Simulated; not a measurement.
**InAs: a single-point run**

The task is a single-point run on InAs. The structure is shown as the input types it. The cell is built on a prototype (h-MgO type) and needn't be the phase found in nature.

Computed with an electronic-structure code (density functional or hybrid calculation with the settings of its input, plane waves (as first typed), unless a step's input says otherwise).

1 further run of the same task is left out (for a known fault of the program).

## 1. The system as given

Symmetry: P6_3/mmc, No. 194, hexagonal system. The conventional cell has a = 4.608 Å, b = 4.608 Å, c = 5.996 Å, α = 90.00°, β = 90.00°, γ = 120.00°. In (site symmetry -6m2) has 5 As at 2.66 to 3.00 Å as nearest neighbours. As (site symmetry -6m2) has 5 In at 2.66 to 3.00 Å as nearest neighbours.

As a file:

```xyz
4
Lattice="4.6076 0.0000 0.0000 -2.3038 3.9903 0.0000 0.0000 0.0000 5.9962" Properties=species:S:1:pos:R:3 pbc="T T T"
In    0.0000    2.6602    1.4991
In    2.3038    1.3301    4.4972
As    2.3038    1.3301    1.4991
As    0.0000    2.6602    4.4972
```

## 2. The run

File input.yaml:

```yaml
crystal:
  lattice:
    - [4.6076318978, 0.0, 0.0]
    - [-2.3038159489, 3.9903262748, 0.0]
    - [0.0, 0.0, 5.9962437785]
  atoms:
    - { symbol: In, position: [0.3333333333, 0.6666666667, 0.25] }
    - { symbol: In, position: [0.6666666667, 0.3333333333, 0.75] }
    - { symbol: As, position: [0.6666666667, 0.3333333333, 0.25] }
    - { symbol: As, position: [0.3333333333, 0.6666666667, 0.75] }
kpoints:
  mp_grid: { grid: [6, 6, 2] }
hamiltonian:
  xc: hse06
scf:
  occupations: { method: fermi_dirac, width: 0.02 }
  n_extra_bands: 5
  convergence: { dr2_threshold: 0.01 }
  max_iter: 96
output:
  forces: true
  stress: true
  eigenvalues: true
```

Run with:

```sh
> dft run input.yaml --threads 4 --pin off --max-ram 3686MiB --backend cpu --events-out ev --progress --plain --runs-dir out
```

**Question.** How will this run end, and is anything wrong with its input?

The run converged and reported no error, with warnings (filled band counts differ across k points, force scf threshold loose, stress exchange threshold loose). Its log warns: «scf.convergence.dr2_threshold = 1e-2 eV is looser than this run's default, which is 1e-7 eV or tighter. The error in the forces grows as the threshold's square root ...»

The threshold asked is loose, but the program put off the close and ended at dr2 = 6.7e-9, so little accuracy was lost here.

To check: delete scf.convergence.dr2_threshold (the default then holds).

Run times: of two timed runs behind this (inputs of 4 atoms), the shorter took 30 s of wall time and the longer 33 s, on 4 threads (processor not recorded). Of these: HSE06 single point, 30 s. The program was a development build.
